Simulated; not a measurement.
# Pb, hcp: geometry optimisation

Theory: DFT, PBE, plane waves (420 eV) with PAW, scalar-relativistic.

k-point mesh 10×10×6, Fermi-Dirac smearing 0.1 eV, no spin polarisation. Cell and atoms relax.

Starting structure:

```cif
data_structure
_symmetry_space_group_name_H-M 'P 1'
_symmetry_Int_Tables_number 1
_cell_length_a 3.5005
_cell_length_b 3.5005
_cell_length_c 5.7164
_cell_angle_alpha 90.000
_cell_angle_beta 90.000
_cell_angle_gamma 120.000
_cell_volume 60.66
loop_
_atom_site_label
_atom_site_type_symbol
_atom_site_fract_x
_atom_site_fract_y
_atom_site_fract_z
_atom_site_occupancy
Pb1 Pb 0.33333 0.66667 0.25000 1
Pb2 Pb 0.66667 0.33333 0.75000 1
```

Problem. The pressure at the start is 2.1 GPa. By how much does the volume change?

Solution. From 30.33 to 31.88 Å³ per atom, 5.1 %. The final cell has a = 3.554 Å, c = 5.828 Å (c/a = 1.640).

Problem. How much energy does the relaxation gain?

Solution. 9.9 meV per atom.

The PBE relaxation behind this (2 atoms in its input) took 16 s (wall time) on one thread of Intel Xeon Platinum 8259CL (Skylake/Cascade Lake). The host was shared with other jobs. The program was a development build.
